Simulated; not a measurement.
# SiP2: the cost of one run

Computed with an electronic-structure code (DFT PBE, scalar-relativistic, plane waves, PAW, unless a step's input says otherwise).

### 1 The system as given

Symmetry: Immm, No. 71, orthorhombic system. Conventional cell: a = 3.580 Å, b = 4.742 Å, c = 7.149 Å, α = 90.00°, β = 90.00°, γ = 90.00°. Si (site symmetry mmm) has 2 P at 1.79 Å as nearest neighbours. Around P (site symmetry mmm) lie 2 P at 2.37 Å. P (site symmetry mmm) is surrounded by 2 Si at 1.79 Å.

Coordinates:

```
Si P
1.0
    -1.78983    2.37111    3.57439
     1.78983   -2.37111    3.57439
     1.78983    2.37111   -3.57439
Si P
1 2
Direct
  0.50000 0.00000 0.50000
  0.00000 0.50000 0.50000
  0.50000 0.50000 0.00000
```

Recipe of the guess: random cell by space group and Wyckoff sites (Immm, No. 71). The dimensions are guesses.

### 2 The guess as it stands, on a coarse mesh

input.yaml reads:

```yaml
crystal:
  lattice:
    - [-1.78982521, 2.37110954, 3.57439178]
    - [1.78982521, -2.37110954, 3.57439178]
    - [1.78982521, 2.37110954, -3.57439178]
  atoms:
    - { symbol: Si, position: [0.5, 0.0, 0.5] }
    - { symbol: P, position: [0.0, 0.5, 0.5] }
    - { symbol: P, position: [0.5, 0.5, 0.0] }
basis:
  ecutwfc: 420
kpoints:
  mp_grid: { grid: [6, 6, 6] }
hamiltonian:
  xc: pbe
scf:
  occupations: { method: gaussian, width: 0.1 }
  lower_state_search: "off"
output:
  forces: true
  stress: true
  eigenvalues: true
```

Launch:

```sh
$ dft run input.yaml --threads 1 --pin off --max-ram 2560MiB --backend cpu --events-out ev --progress --plain --runs-dir out
```

**Question.** How long does this run take on 1 thread of Intel Xeon 6975P-C (Granite Rapids), shared host, and how much memory does it need?

About 1.2 s, with a peak of 0.35 GiB.
